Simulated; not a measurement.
Relaxing bromine (Br2 molecule)

Level of theory: DFT, BLYP, plane waves (420 eV) with PAW, scalar-relativistic. (PAW data from PBE, frozen cores regenerated.)

k-point mesh 1×1×1, Fermi-Dirac smearing 0.01 eV, no spin polarisation. The box is fixed.

Starting structure:

```cif
data_structure
_symmetry_space_group_name_H-M 'P 1'
_symmetry_Int_Tables_number 1
_cell_length_a 12.0000
_cell_length_b 12.3000
_cell_length_c 12.6000
_cell_angle_alpha 90.000
_cell_angle_beta 90.000
_cell_angle_gamma 90.000
_cell_volume 1859.76
loop_
_atom_site_label
_atom_site_type_symbol
_atom_site_fract_x
_atom_site_fract_y
_atom_site_fract_z
_atom_site_occupancy
Br1 Br 0.50000 0.50000 0.40873 1
Br2 Br 0.50000 0.50000 0.59127 1
```

What is the relaxed bond length?

2.344 Å (start 2.300 Å).

Run time: the BLYP relaxation behind this (2 atoms in its input) needed 12 s of wall time on 2 threads of Arm Neoverse V1. The host was shared with other jobs. The program was a development build.
